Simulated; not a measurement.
The calculation used an electronic-structure code, DFT PBE, scalar-relativistic, plane waves, PAW. Settings: cutoff 420 eV, Γ-centred meshes spaced at most about 0.3 Å⁻¹, and about 0.25 Å⁻¹ or finer for metals (2π included), Gaussian smearing. No spin polarisation.

Temperature and zero-point effects are left out.

Two forms of ScGa3P2 were relaxed alike.

A.

```cif
data_structure
_symmetry_space_group_name_H-M 'P4/mmm'
_symmetry_Int_Tables_number 123
_cell_length_a 3.5488
_cell_length_b 3.5488
_cell_length_c 8.8772
_cell_angle_alpha 90.000
_cell_angle_beta 90.000
_cell_angle_gamma 90.000
_cell_volume 111.80
loop_
_atom_site_label
_atom_site_type_symbol
_atom_site_symmetry_multiplicity
_atom_site_Wyckoff_symbol
_atom_site_fract_x
_atom_site_fract_y
_atom_site_fract_z
_atom_site_occupancy
Sc1 Sc 1 a 0.00000 0.00000 0.00000 1
Ga1 Ga 2 h 0.50000 0.50000 0.19699 1
Ga2 Ga 1 d 0.50000 0.50000 0.50000 1
P1 P 2 g 0.00000 0.00000 0.28917 1
```

B.

```cif
data_structure
_symmetry_space_group_name_H-M 'P4/mmm'
_symmetry_Int_Tables_number 123
_cell_length_a 5.0690
_cell_length_b 5.0690
_cell_length_c 5.4085
_cell_angle_alpha 90.000
_cell_angle_beta 90.000
_cell_angle_gamma 90.000
_cell_volume 138.97
loop_
_atom_site_label
_atom_site_type_symbol
_atom_site_symmetry_multiplicity
_atom_site_Wyckoff_symbol
_atom_site_fract_x
_atom_site_fract_y
_atom_site_fract_z
_atom_site_occupancy
Sc1 Sc 1 c 0.50000 0.50000 0.00000 1
Ga1 Ga 1 d 0.50000 0.50000 0.50000 1
Ga2 Ga 2 g 0.00000 0.00000 0.24612 1
P1 P 2 f 0.00000 0.50000 0.00000 1
```

Task: Which is lower in energy, and by how much?

Result: A is lower, by 118 meV/atom. A has space group P4/mmm (No. 123), 18.6 Å³/atom and no gap on its mesh; B has space group P4/mmm (No. 123), 23.2 Å³/atom and no gap. Counting P atoms around Ga and Sc (those within 1.25 times the shortest such distance or 1.15 times the sum of covalent radii; the shortest distance is added where it is long for a bond; a slash parts the counts of unlike sites), A has Sc 2, Ga 4/8 from 3.1 Å and B has Sc 4, Ga 4 from 2.9 Å/8 from 3.7 Å. The denser one is the lower, and pressure would at first widen the difference. In A, around Sc lie 2 P at 2.57 Å, 8 Ga at 3.06 Å and 4 Sc at 3.55 Å; Ga on a site of symmetry 4mm has 4 P at 2.64 Å, 1 Ga at 2.69 Å and 4 Sc at 3.06 Å; P has 1 Sc at 2.57 Å, 4 Ga at 2.64 Å and 4 Ga at 3.13 Å; 1 more site not described. In B, Sc is surrounded by 4 P at 2.53 Å and 2 Ga at 2.70 Å; Ga on a site of symmetry 4/mmm is surrounded by 2 Sc at 2.70 Å; around P lie 2 Sc at 2.53 Å and 4 Ga at 2.86 Å; 1 more site not described. Both come from invented guesses. The lowest form computed isn't among them: it has space group Pmmm (No. 47), 18.2 Å³/atom and lies 193 meV/atom below the best shown.

Cells relaxed within their symmetry can be saddle points. Some types were kept out of the candidates beforehand, so the set may lack a known form.
